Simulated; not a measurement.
Input and command of a plane-wave DFT calculation:

```yaml
crystal:
  lattice:
    - [4.3843046793, 0.0, 0.0]
    - [0.0, 4.3843046793, 0.0]
    - [0.0, 0.0, 7.7944130574]
  atoms:
    - { symbol: Sr, position: [0.5, 0.0, 0.6603780847] }
    - { symbol: Sr, position: [0.0, 0.5, 0.3396219153] }
    - { symbol: Ti, position: [0.0, 0.0, 0.0] }
    - { symbol: Ti, position: [0.5, 0.5, 0.0] }
    - { symbol: Ir, position: [0.5, 0.0, 0.1656734319] }
    - { symbol: Ir, position: [0.0, 0.5, 0.8343265681] }
basis:
  ecutwfc: 420
kpoints:
  mp_grid: { grid: [8, 8, 6] }
hamiltonian:
  xc: pbe
scf:
  occupations: { method: gaussian, width: 0.1 }
output:
  forces: true
  stress: true
  eigenvalues: true
relax:
  adjacent_minimum: "off"
  f_tol: 0.01
  max_steps: 80
  cell: { stress_tol: 0.05 }
```

```bash
dft run input.yaml --threads 1 --pin off --max-ram 2560MiB --backend cpu --events-out ev --progress --plain --runs-dir out
```

Processor: Arm Neoverse V1, 1 thread, on a host shared with other jobs.

Question: Estimate time, memory and problem size.

Answer: About 3.5 min on 1 thread of Arm Neoverse V1 (shared host), peak memory 0.61 GiB. It solves 47 bands at 60 k points (the mesh reduced by symmetry) with about 3027 plane waves (on the last cell), in 51 SCF iterations over 8 ionic steps.
